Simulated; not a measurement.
The guess for ZrNbTe3 was proposed by analogy with related compounds (P2_1/m, No. 11). Its size is a guess.

```yaml
crystal:
  lattice:
    - [7.10000, 0.00000, 0.00000]
    - [0.00000, 3.75000, 0.00000]
    - [-2.33370, 0.00000, 9.79585]
  atoms:
    - { symbol: Zr, position: [0.38000, 0.75000, 0.85000] }
    - { symbol: Zr, position: [0.62000, 0.25000, 0.15000] }
    - { symbol: Nb, position: [0.30000, 0.75000, 0.50000] }
    - { symbol: Nb, position: [0.70000, 0.25000, 0.50000] }
    - { symbol: Te, position: [0.52800, 0.75000, 0.33300] }
    - { symbol: Te, position: [0.47200, 0.25000, 0.66700] }
    - { symbol: Te, position: [0.25000, 0.25000, 0.00000] }
    - { symbol: Te, position: [0.75000, 0.75000, 0.00000] }
    - { symbol: Te, position: [0.02800, 0.25000, 0.33300] }
    - { symbol: Te, position: [0.97200, 0.75000, 0.66700] }
```

All numbers below come from DFT PBE, scalar-relativistic, plane waves, PAW. Cutoff 420 eV, Gaussian smearing, Γ-centred meshes. Cell and atoms relax first on a coarse mesh, the cell is then made exact in the group found at 0.06 to 0.08 Å, and last on a converged mesh; the steps can't lower the symmetry of their start. No spin polarisation.

A guess keeps its type if space group and coordination stay and the shape of the cell changes little (axis ratios within about 15 %, angles within 6°); the volume may change.

Problem. Does it keep its structure type, or change into something else?

Solution. It doesn't keep its type. The symmetry stays P2_1/m (No. 11). The volume per atom grows by 2.2 %, from 26.1 to 26.7 Å³. The shortest distance goes from 2.59 Å (Nb–Te) to 2.77 Å (Nb–Te). Counting neighbours within 15 % of an atom's shortest distance, the start has Nb 5, Te 3/4/5, Zr 6 and the end Nb 8, Te 3/4/5, Zr 6. In detail, at the end around Zr lie 6 Te at 2.86–2.98 Å and 1 Nb at 3.54 Å; around Nb lie 6 Te at 2.77–2.95 Å, 2 Nb at 3.15 Å and 1 Zr at 3.54 Å; Te on its first site is surrounded by 3 Nb at 2.77–2.87 Å and 2 Zr at 2.98 Å; 2 more sites not described.

Space group P2_1/m (No. 11). a = 6.732 Å, b = 3.849 Å, c = 10.633 Å, α = 90.00°, β = 104.57°, γ = 90.00°
```json
{"atom": "Zr", "site": "2e", "symmetry": "m", "x": "0.5481", "y": "0.2500", "z": "0.1527"}
{"atom": "Nb", "site": "2e", "symmetry": "m", "x": "0.8104", "y": "0.2500", "z": "0.4860"}
{"atom": "Te", "site": "2e", "symmetry": "m", "x": "0.1387", "y": "0.2500", "z": "0.7042"}
{"atom": "Te", "site": "2e", "symmetry": "m", "x": "0.2354", "y": "0.7500", "z": "0.0465"}
{"atom": "Te", "site": "2e", "symmetry": "m", "x": "0.6372", "y": "0.7500", "z": "0.6286"}
```

The last run used a 6×8×4 mesh (in the run's order of axes) for its 10-atom cell and Gaussian smearing of 0.10 eV. These runs have no spin–orbit coupling, which can matter for Te. A later test with randomly moved atoms came back to the same energy, though modes that don't fit the test's cell weren't probed. Another cell of the same search, in P2_1/m, lies 27 meV/atom lower, so this cell isn't the stable form at this level.

In counts of neighbours, a slash parts the counts of unlike sites.

Wall-clock times with 10 atoms in the input, where recorded: PBE single point, 53 s; PBE cell relaxation (3 runs), 71 s to 4 min each. They ran on one thread of Intel Xeon 6975P-C (Granite Rapids). Launch command: `dft run input.yaml --threads 1 --pin off --max-ram 2560MiB --backend cpu --events-out ev --progress --plain --runs-dir out`. The times give a sense of scale, and aren't a controlled comparison. The hosts were shared with other jobs. The program was a development build.
